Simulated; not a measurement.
The calculation used an electronic-structure code, DFT PBE, scalar-relativistic, plane waves, PAW. All cells share a 420 eV cutoff and Γ-centred k meshes spaced about 0.3 Å⁻¹ or finer (0.25 for metals, 2π included). Collinear spin in cells that started with moments and kept them past the coarse steps, no spin elsewhere.

These are static total energies at zero pressure. All come from trial cells, and lower structures may exist.

Task: Order these relaxed structures of RuAuCl₄ by energy, lowest first, with the energy over the lowest of them.
A.

```
Ru Au Cl
1.0
     3.62012   -4.32335    0.00000
     3.62012    4.32335    0.00000
     0.00000    0.00000    7.23942
Ru Au Cl
1 1 4
Direct
  0.00000 0.00000 0.00000
  0.00000 0.00000 0.50000
  0.77910 0.77910 0.77079
  0.22090 0.22090 0.77079
  0.22090 0.22090 0.22921
  0.77910 0.77910 0.22921
```

B.

```
Ru Au Cl
1.0
     5.55767    0.00000    0.00000
     0.00000    5.55767    0.00000
     0.00000    0.00000    5.55767
Ru Au Cl
1 1 4
Cartesian
  2.7788 2.7788 2.7788
  0.0000 0.0000 0.0000
  1.4790 1.4790 1.4790
  4.0787 4.0787 1.4790
  4.0787 1.4790 4.0787
  1.4790 4.0787 4.0787
```

C.

```
Ru Au Cl
1.0
     4.05389   -5.21053    0.00000
     4.05389    5.21053    0.00000
     0.00000    0.00000    3.69850
Ru Au Cl
1 1 4
Direct
  0.50000 0.50000 0.50000
  0.00000 0.00000 0.00000
  0.20894 0.20894 0.50000
  0.79106 0.79106 0.50000
  0.64803 0.35197 0.00000
  0.35197 0.64803 0.00000
```

Result: C (0 meV/atom), A (174 meV/atom), B (295 meV/atom). Forms: C Cmmm, moments up to 0.4 μB; A Cmmm, moments up to 1.6 μB; B P-43m, moments up to 0.4 μB. Counting Cl atoms around Au and Ru (those within 1.25 times the shortest such distance or 1.15 times the sum of covalent radii): C has Ru 6, Au 4; A has Ru 4, Au 4; B has Ru 4, Au 4.

Weakly bound directions are ill-defined at this level, which has no dispersion term (Cmmm at 26.0 Å³/atom, Cmmm at 37.8 Å³/atom), and this can change margins and order among such cells. These runs have no spin–orbit coupling, which can matter for Au. Another magnetic order may lie lower. Cells relaxed within their symmetry can be saddle points. Some types were kept out of the candidates beforehand, so the set may lack a known form.

Cost: 6 of the runs behind this (PBE cell relaxation; inputs of 6 atoms) took 64 s to 17 min of wall time each (median 5.5 min), on one thread of Intel Xeon at 2.5 GHz (Skylake/Cascade Lake). Launch command: `dft run input.yaml --threads 1 --pin off --max-ram 2560MiB --backend cpu --events-out ev --progress --plain --runs-dir out`. The hosts were shared with other jobs. The program was a development build.
